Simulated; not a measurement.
Free-standing sheet of LaBi, relaxed with PBE+D3(BJ):

```
CELL_PARAMETERS angstrom
4.52964 0.00000 0.00000
0.00000 4.52964 0.00000
0.00000 0.00000 28.00000
ATOMIC_POSITIONS crystal
La 0.00000 0.00000 0.50000
Bi 0.50000 0.50000 0.50000
```

All runs: unnamed code, plane waves and PAW. First level: PBE+D3(BJ), scalar-relativistic. Settings: cutoff 420 eV, Γ-centred mesh 10×10×1 on the computed 2-atom cell, Gaussian smearing of 0.10 eV; no spin polarisation. The sheet is isolated along c (Coulomb cut-off).

```yaml
Band_gap_on_the_sampled_k_points: none (metal or semimetal)
Work_function: 3.28 eV
```

**Question.** What does PBE+D3(BJ) with spin-orbit coupling give at the same atoms (10×10×1 mesh, 420 eV)?

**Answer.** Band gap on the sampled k points 0.38 eV; least direct gap 0.39 eV (nearly direct); ionisation potential from the Kohn-Sham band edge 3.31 eV; electron affinity from the Kohn-Sham band edge 2.93 eV.

Empty f levels come out too low without a Hubbard U and can form the conduction band's edge or flat bands above it. The sheet is a generated trial structure of the square type, which may not exist. Gaps are read on the k points sampled, so a band crossing between them can be missed.

Spin-orbit coupling opens a gap where bands touched or crossed without it.

Wall-clock times with 2 atoms in the input: PBE+D3(BJ) single point, 8.6 s; PBE+D3(BJ) single point with spin-orbit coupling, 30 s. They ran on 8 threads of Intel Xeon 6975P-C (Granite Rapids). The times give a sense of scale, and aren't a controlled comparison. The hosts were shared, and the program was a development build.
